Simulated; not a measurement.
All numbers below come from an electronic-structure code, DFT PBE, scalar-relativistic, plane waves, PAW. All cells share a 420 eV cutoff and Γ-centred k meshes spaced about 0.3 Å⁻¹ or finer (0.25 for metals, 2π included). Collinear spin where magnetic atoms keep a moment.

Temperature and zero-point effects are left out.

Two forms of V3Se4F were relaxed alike.

1. (ferromagnetic moments up to 0.4 μB)

```
CELL_PARAMETERS angstrom
3.08733 0.00000 0.00000
0.00000 3.08733 0.00000
0.00000 0.00000 12.74726
ATOMIC_POSITIONS crystal
V 0.50000 0.50000 0.24777
V 0.50000 0.50000 0.50000
V 0.50000 0.50000 0.75223
Se 0.00000 0.00000 0.86031
Se 0.00000 0.00000 0.13969
Se 0.00000 0.00000 0.38010
Se 0.00000 0.00000 0.61990
F 0.50000 0.50000 0.00000
```

2. (ferromagnetic moments up to 1.9 μB)

```
CELL_PARAMETERS angstrom
5.43868 0.00000 0.00000
0.00000 5.43868 0.00000
0.00000 0.00000 5.43868
ATOMIC_POSITIONS crystal
V 0.50000 0.00000 0.00000
V 0.00000 0.00000 0.50000
V 0.00000 0.50000 0.00000
Se 0.28808 0.28808 0.28808
Se 0.71192 0.71192 0.28808
Se 0.71192 0.28808 0.71192
Se 0.28808 0.71192 0.71192
F 0.00000 0.00000 0.00000
```

Question: Which form is favoured at zero pressure, and by what margin per atom?

Answer: Cell 2 is lower, by 44 meV/atom. Cell 1 has space group P4/mmm (No. 123), 15.2 Å³/atom and no gap on its mesh; cell 2 has space group P-43m (No. 215), 20.1 Å³/atom and no gap. Counting F or Se atoms around V (for each partner element, those within 1.25 times its shortest distance or 1.15 times the sum of covalent radii, where it is the nearest in units of that sum or under 1.3; a plus sign parts groups by distance over the sum of covalent radii), cell 1 has V 8 and cell 2 has V 4+2. The lower one is the more open, so pressure narrows the difference. Both come from trial cells of a structure search, whose lowest cell (P-3m1, 18.7 Å³/atom) lies 165 meV/atom below the lower of the two.

No Hubbard U is applied to the 3d shell of V. The magnetic state reached may not be the lowest. Cells relaxed within their symmetry can be saddle points. Some candidate types were left out of the draw beforehand, so a known form may be missing.

Cost: 3 of the runs behind this (PBE cell relaxation; inputs of 8 atoms) needed 6.7 to 14 min of wall time each, on one thread of Arm Neoverse V1. Launch command: `dft run input.yaml --threads 1 --pin off --max-ram 2560MiB --backend cpu --events-out ev --progress --plain --runs-dir out`. The hosts were shared, and the program was a development build.
